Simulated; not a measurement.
The cell below belongs to a search over invented structures; it isn't taken from experiment.

Input and command of a plane-wave DFT calculation:

```yaml
crystal:
  lattice:
    - [-2.22523418, 2.22523418, 7.43635316]
    - [2.22523418, -2.22523418, 7.43635316]
    - [2.22523418, 2.22523418, -7.43635316]
  atoms:
    - { symbol: Hg, position: [0.342379, 0.342379, 0.0] }
    - { symbol: Hg, position: [0.657621, 0.657621, 0.0] }
    - { symbol: Sb, position: [0.25, 0.75, 0.5] }
    - { symbol: I, position: [0.0, 0.0, 0.0] }
basis:
  ecutwfc: 420
kpoints:
  mp_grid: { grid: [4, 4, 4] }
hamiltonian:
  xc: pbe
scf:
  occupations: { method: gaussian, width: 0.15 }
  lower_state_search: "off"
output:
  forces: true
  stress: true
  eigenvalues: true
relax:
  adjacent_minimum: "off"
  f_tol: 0.08
  max_steps: 16
  cell: { stress_tol: 0.8 }
```

```bash
dft run input.yaml --threads 1 --pin off --max-ram 2560MiB --backend cpu --events-out ev --progress --plain --runs-dir out
```

Processor: Arm Neoverse V2, 1 thread, on a host shared with other jobs.

Problem. Estimate time, memory and problem size.

Solution. About 95 s, peak memory 0.41 GiB. It solves 44 bands at 13 k points (after reduction by symmetry) with about 2921 plane waves (on the last cell), in 78 SCF iterations over 12 ionic steps.
